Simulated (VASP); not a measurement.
# Si: training a machine-learned force field on the fly

Si, Fd-3m (no. 227), 32 atoms in the cell. PBE, on-the-fly training of a machine-learned force field; PAW potentials Si (PBE set).

Ensemble: NpT.

## Input

INCAR.step1:
```
SYSTEM = Si
GGA = PE
PREC = Normal
ENCUT = 320
EDIFF = 1E-5
NELM = 60
ALGO = Normal
LREAL = Auto
LASPH = .True.
ISMEAR = 0
SIGMA = 0.05
ISYM = 0
LWAVE = .False.
LCHARG = .False.
IBRION = 0
NSW = 4000
POTIM = 2.0
TEBEG = 300
TEEND = 1300
MDALGO = 3
ISIF = 3
LANGEVIN_GAMMA = 10
LANGEVIN_GAMMA_L = 10
PMASS = 100
RANDOM_SEED = 16525 0 0
ML_LMLFF = .True.
ML_MODE = train
KPAR = 4
NCORE = 2
```

INCAR.step2:
```
SYSTEM = Si
GGA = PE
PREC = Normal
ENCUT = 320
EDIFF = 1E-5
NELM = 60
ALGO = Normal
LREAL = Auto
LASPH = .True.
ISMEAR = 0
SIGMA = 0.05
ISYM = 0
LWAVE = .False.
LCHARG = .False.
ML_LMLFF = .True.
ML_MODE = refit
KPAR = 4
NCORE = 2
```

KPOINTS:
```
k-points
0
Monkhorst-Pack
  2 2 2
```

POSCAR:
```
Si
1.0
    0.0000000000      5.4437023730      5.4437023730
    5.4437023730      0.0000000000      5.4437023730
   10.8874047460     10.8874047460      0.0000000000
Si
32
Direct
    0.2500000000      0.2500000000      0.1250000000
    0.2500000000      0.2500000000      0.3750000000
    0.2500000000      0.2500000000      0.6250000000
    0.2500000000      0.2500000000      0.8750000000
    0.2500000000      0.7500000000      0.1250000000
    0.2500000000      0.7500000000      0.3750000000
    0.2500000000      0.7500000000      0.6250000000
    0.2500000000      0.7500000000      0.8750000000
    0.7500000000      0.2500000000      0.1250000000
    0.7500000000      0.2500000000      0.3750000000
    0.7500000000      0.2500000000      0.6250000000
    0.7500000000      0.2500000000      0.8750000000
    0.7500000000      0.7500000000      0.1250000000
    0.7500000000      0.7500000000      0.3750000000
    0.7500000000      0.7500000000      0.6250000000
    0.7500000000      0.7500000000      0.8750000000
    0.3750000000      0.3750000000      0.1875000000
    0.3750000000      0.3750000000      0.4375000000
    0.3750000000      0.3750000000      0.6875000000
    0.3750000000      0.3750000000      0.9375000000
    0.3750000000      0.8750000000      0.1875000000
    0.3750000000      0.8750000000      0.4375000000
    0.3750000000      0.8750000000      0.6875000000
    0.3750000000      0.8750000000      0.9375000000
    0.8750000000      0.3750000000      0.1875000000
    0.8750000000      0.3750000000      0.4375000000
    0.8750000000      0.3750000000      0.6875000000
    0.8750000000      0.3750000000      0.9375000000
    0.8750000000      0.8750000000      0.1875000000
    0.8750000000      0.8750000000      0.4375000000
    0.8750000000      0.8750000000      0.6875000000
    0.8750000000      0.8750000000      0.9375000000
```

Commands (each step's output is kept before the next begins):
```
cat potpaw_PBE.64/Si/POTCAR > POTCAR
cp INCAR.step1 INCAR
mpirun -np 8 vasp_std > vasp.out
cp ML_ABN ../ML_AB1
cp ML_FFN ../ML_FFB
cp ML_ABN ML_AB
cp INCAR.step2 INCAR
mpirun -np 8 vasp_std > vasp.out
cp ML_FFN ../ML_FF
```

## Result

- Force error on the training data (eV/Å): 0.0385
- Energy error on the training data (eV/atom): 0.00082
- Steps with first-principles forces: 119
- Steps in all: 3328

Stages of the training:

| From (K) | To (K) | Steps | With first-principles forces | Force error (eV/Å) |
|---|---|---|---|---|
| 300 | 1300 | 3328 | 119 | 0.0422 |

Its time limit ended the stage from 300 to 1300 K at step 3328 of 4000, near 1132 K.

The force field was trained in 3328 steps, 119 of them with a first-principles calculation.

VASP 6.6.1 took 4510 s on 8 cores (Intel Xeon 6975P-C (Granite Rapids)), a shared host.
